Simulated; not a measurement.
## CuO under changes of volume

One of the cells (9.643 Å³/atom); the others are scaled copies at fixed shape and fractional positions:

```
Cu O
1.0
     2.83633    0.00000    0.00000
    -1.41816    2.45633    0.00000
     0.00000    0.00000    2.76811
Cu O
1 1
Cartesian
  0.0000 0.0000 0.0000
  1.4182 0.8188 1.3841
```

Measurements of this composition are mostly on another form, of space group No. 15.

```yaml
Program: an electronic-structure code
Functional: PBE
Potentials_or_basis: NC
Cutoff: "1252 eV (not typed: the program's choice for these potentials)"
k_mesh: 11 × 11 × 10
Occupations: fermi-dirac, width 0.05 eV
Spin: no spin polarisation
```

| volume (Å³/atom) | energy over the lowest point (meV/atom) | pressure (GPa) |
| --- | --- | --- |
| 9.064 | 17.92 | 11.4 |
| 9.257 | 7.05 | 6.9 |
| 9.450 | 1.26 | 2.9 |
| 9.643 | 0.00 | -0.6 |
| 9.836 | 2.76 | -3.8 |
| 10.028 | ? | ? |
| 10.221 | 18.65 | -9.1 |

Question: What does the run at 10.028 Å³/atom give?

Answer: Energy over the lowest point 9.11 meV/atom; pressure -6.6 GPa.

Worked out: A Birch-Murnaghan fit of order 3 (a polynomial in V^(-2/3)) to the other rows has its minimum at 9.60 Å³/atom with B0 = V·E''(V) = 170 GPa and B' = 4.7 at fixed shape and positions, which overstates the stiffness. It gives 9.09 meV/atom at 10.028 Å³/atom, against the run's 9.11, and -dE/dV = -6.7 GPa, against -6.6.

Energies are extrapolated to zero smearing.

Caveats: an odd number of electrons without spin polarisation forces a metal; a magnetic or distorted state may lie lower; the run has no spin polarisation.

Time and hardware: 7 timed runs behind this (PBE single point; inputs of 2 atoms) took 6.2 to 8.7 s of wall time each (median 7.1 s), on 2 threads of Arm Neoverse V1. Launch command: `dft run input.yaml --threads 2 --pin off --max-ram 5632MiB --backend cpu --events-out ev --progress --plain --runs-dir out`. The hosts were shared, so the times are rough. The program was a development build.
